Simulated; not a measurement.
input.yaml

```yaml
crystal:
  lattice:
    - [4.5097235529, 0.0, 0.0]
    - [-2.2548617764, 3.9055351608, 0.0]
    - [0.0, 0.0, 7.3432115612]
  atoms:
    - { symbol: K, position: [0.3333333333, 0.6666666667, 0.25] }
    - { symbol: K, position: [0.6666666667, 0.3333333333, 0.75] }
hamiltonian:
  xc: lda
  pseudopotentials:
    kind: paw
    paw:
      K: "pseudopotentials/K.paw"
basis:
  ecutwfc: 420
  fft_grid_basis: typed
kpoints:
  mp_grid: { grid: [13, 13, 7], shift: [0, 0, 0] }
magnetization:
  spin_polarized: false
scf:
  occupations: { method: fermi_dirac, width: 0.1 }
```

Output

```
Warning: the record states the generating functional pbe (its physics header spells it `PBE`), which answers neither for hamiltonian.xc's functional nor for the lda family's — results may be inconsistent (PPs are generated against a specific XC)
Engine: dft, aarch64-unknown-linux-gnu
Pseudopotentials: kind: paw
Pseudopotential: K, paw, valence charge 9, recommended cutoff 420 eV (normal) 
Functional definition: SPW92
  exchange = slater_x
  correlation = pw_c
Crystal: 2 atoms, lattice volume = 129.335 Å³
Basis set: ecut = 420 eV, 2539 PW (Γ)
Bands: 13, of which v1, the nominal top of the filled ones, is band 9 counted from 1 (8 counted from 0)
Symmetry: 24 space group operations
Space group: P63/mmc (ITA 194), of the structure as read, at distance tolerance 5.1e-5 Å
k-points: 84 of 1183
Non-local potential: K, projectors of the file, l = 0: 3, l = 1: 2, l = 2: 2
PAW form: soft (Blöchl's): semilocal exchange-correlation on the pseudo side does not see the compensation charge
PAW frozen core: K, regenerated for the run's functional, and the local potential with it (the file was generated under x = pbe(κ = 0.804, μ = 0.2195149727645171), c = pbe(β = 0.06672455060314922))
PAW one-centre angular grid: K, 110 points (default); XC on 64 Gauss nodes
Initial density: superposition of atomic densities (neutral atoms: chi_scale 0, normalization atom), corrected by the library's trained network
Initial wavefunctions: pseudopotential atomic-orbital guess
Functional: x = slater, c = lda
SCF iter   1: F=—  HF=-2992.528036 eV  |F-HF|=—  |Δ(HF+E_count)|=         —  Δρ=3.42e-3  dr2=4.78e-3  ethr=1.77e-3  ⟨swp⟩=6.3  Hψ=7365  notcnv=0
SCF iter   2: F=—  HF=-2992.526924 eV  |F-HF|=—  |Δ(HF+E_count)|=   1.11e-3  Δρ=1.85e-3  dr2=1.47e-3  ethr=2.66e-5  ⟨swp⟩=1.3  Hψ=1905  notcnv=0
SCF iter   3: F=—  HF=-2992.526779 eV  |F-HF|=—  |Δ(HF+E_count)|=   1.46e-4  Δρ=1.36e-4  dr2=3.08e-5  ethr=8.15e-6  ⟨swp⟩=1.5  Hψ=1151  notcnv=0
SCF iter   4: F=—  HF=-2992.526794 eV  |F-HF|=—  |Δ(HF+E_count)|=   1.55e-5  Δρ=5.68e-5  dr2=6.75e-6  ethr=1.71e-7  ⟨swp⟩=2.8  Hψ=1918  notcnv=0
SCF iter   5: F=—  HF=-2992.526799 eV  |F-HF|=—  |Δ(HF+E_count)|=   4.93e-6  Δρ=2.02e-5  dr2=9.81e-7  ethr=3.75e-8  ⟨swp⟩=1.8  Hψ=1187  notcnv=0
SCF iter   6: F=-2992.526799 eV  HF=-2992.526799 eV  |F-HF|=5.80e-9  |Δ(HF+E_count)|=   2.10e-8  Δρ=7.60e-6  dr2=5.75e-8  ethr=5.56e-10  ⟨swp⟩=1.0  Hψ=3267  notcnv=0
SCF 1 converged in 6 iterations: F = -2992.526799 eV  dr2 = 5.75e-8
SCF converged after 6 iterations
Free energy (F): -2992.526799 eV
Harris-Foulkes:  -2992.526799 eV  (|F-HF|=5.80e-9)
Internal energy: -2992.477192 eV  (E = F + TS)
E sigma→0 (E₀):  -2992.501995 eV
Entropy (-TS):   -0.049607 eV (-24.803 meV/atom)
Fermi energy:    2.113462 eV
--- Per-component energies (eV) ---
  E_band       = -276.430230
  E_kinetic    = 503.847965
  E_local      = -1453.970206  (includes V_loc(G=0)·N_el)
  E_nonlocal   = 31.582740
  E_hartree    = 513.179660
  E_xc         = -262.891575
  E_vxc        = -323.058577  (∫ρ·V_xc dr)
  E_paw        = -1485.481823  (= ΣΔE_a)
  E_vpaw       = -61.193791  (= ΣTr[D̂ρ^β])
  E_aug_tail   = -0.000006  (compensation charges beyond the density's cutoff)
  E_ewald      = -839.258948
  E_core_change = 0.515000  (= ΣΔE_core)
  E_smearing   = -0.049607  (= −TS)
  E_closure    = -0.000000  (closes the sum)
  Σ components = -2992.526799   (vs F -2992.526799, Δ=0.00e0)
```

Cost: the run behind this (2 atoms in its input) took 3.8 s on 2 threads (processor not recorded). The program was a development build.
